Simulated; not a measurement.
The calculation used DFT PBE, scalar-relativistic, plane waves, PAW. Settings: cutoff 420 eV, Γ-centred meshes spaced at most about 0.3 Å⁻¹, and about 0.25 Å⁻¹ or finer for metals (2π included), Gaussian smearing. Spin is collinear in cells that carry moments; the others ran without spin or lost their moments.

Each guess is relaxed in cell and atoms at zero pressure, on a coarse mesh first where it starts far from rest and then on a converged one. The steps can't lower the symmetry of the start, but it can rise. Energies are static (0 K, no zero-point motion).

Two unrelaxed guesses for Ca3Zr2N:

A.

```yaml
crystal:
  lattice:
    - [5.33757, 0.00000, 0.00000]
    - [0.00000, 5.33757, 0.00000]
    - [0.00000, 0.00000, 5.02632]
  atoms:
    - { symbol: Ca, position: [0.00000, 0.00000, 0.00000] }
    - { symbol: Ca, position: [0.00000, 0.50000, 0.50000] }
    - { symbol: Ca, position: [0.50000, 0.00000, 0.50000] }
    - { symbol: Zr, position: [0.00000, 0.00000, 0.50000] }
    - { symbol: Zr, position: [0.50000, 0.50000, 0.50000] }
    - { symbol: N, position: [0.50000, 0.50000, 0.00000] }
```

B.

```yaml
crystal:
  lattice:
    - [3.67631, 0.00000, 0.00000]
    - [-1.83816, 3.18378, 0.00000]
    - [0.00000, 0.00000, 9.00899]
  atoms:
    - { symbol: Ca, position: [0.00000, 0.00000, 0.50000] }
    - { symbol: Ca, position: [0.33333, 0.66667, 0.17809] }
    - { symbol: Ca, position: [0.66667, 0.33333, 0.82191] }
    - { symbol: Zr, position: [0.33333, 0.66667, 0.66106] }
    - { symbol: Zr, position: [0.66667, 0.33333, 0.33894] }
    - { symbol: N, position: [0.00000, 0.00000, 0.00000] }
```

Question: Where do they end, and which end is lower?

Answer: B ends lower, by 1.38 eV/atom. A: P4/mmm at 23.9 Å³/atom → P4/mmm at 31.4 Å³/atom; B: P-3m1 at 17.6 Å³/atom → P-3m1 at 25.0 Å³/atom. Counting Ca or Zr atoms around N (for each partner element, those within 1.25 times its shortest distance or 1.15 times the sum of covalent radii, where it is the nearest in units of that sum or under 1.3), the end of A has N 2 and the end of B has N 6. End of A. Conventional cell: a = 6.388 Å, c = 4.611 Å. Ca on a site of symmetry 4/mmm has 2 Zr at 2.31 Å; Zr on its first site has 2 Ca at 2.31 Å and 4 Ca at 3.19 Å; N is surrounded by 2 Zr at 2.31 Å; 2 more sites not described. End of B. Conventional cell: a = 3.365 Å, c = 15.271 Å. Around Ca on a site of symmetry -3m lie 6 Ca at 3.36 Å and 6 Zr at 3.51 Å; Zr is surrounded by 6 Zr at 3.36 Å, 3 Ca at 3.51 Å and 3 Ca at 3.93 Å; around N lie 6 Ca at 2.34 Å; 1 more site not described.

Ends held by symmetry can be saddle points. A magnetic state wasn't ruled out in cells without spin, among them P4/mmm. Another magnetic order may lie lower.
